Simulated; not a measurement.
Suppose Al3Cu2 takes space group P6/mmm (No. 191), with Al on 2c and 1a; Cu on 2d.

Theory: DFT PBE, scalar-relativistic, plane waves, PAW. Cutoff 420 eV, Γ-centred mesh, Gaussian smearing, no spin polarisation.

Energies over the elements count from the elements' standard structures at the same level, with no fitted energy shifts.

Task: Which cell and coordinates does it relax to?

Result:

Space group P6/mmm (No. 191). a = 4.656 Å, b = 4.656 Å, c = 4.864 Å, α = 90.00°, β = 90.00°, γ = 120.00°
```csv
atom,site,symmetry,x,y,z
Al,2c,-6m2,0.3333,0.6667,0.0000
Al,1a,6/mmm,0.0000,0.0000,0.0000
Cu,2d,-6m2,0.3333,0.6667,0.5000
```

Al on a site of symmetry -6m2 has 2 Cu at 2.43 Å and 6 Al at 2.69 Å; Al on a site of symmetry 6/mmm has 6 Al at 2.69 Å; Cu has 2 Al at 2.43 Å and 3 Cu at 2.69 Å. Another local minimum with the same sites may exist.

Task: Where does its energy lie, and is it a metal?

Result: The energy over the elements is +0.44 eV/atom and the gap on the 12×12×8 mesh of the 5-atom cell is 0 eV (a metal). It can't be a ground state, since the elements alone are lower.

The last run used Gaussian smearing of 0.10 eV. A structure relaxed within its symmetry needn't be a true minimum. Another cell of Al3Cu2 relaxed alike, in P-3m1, lies 0.60 eV/atom lower, so this cell isn't the stable form at this level.

Wall-clock times with 5 atoms in the input, where recorded: PBE single point, 2.5 s; PBE cell relaxation (3 runs), 47 to 71 s each. They ran on one thread of Arm Neoverse V2. The times give a sense of scale, and aren't a controlled comparison. The hosts were shared, so the times are rough. The program was a development build.
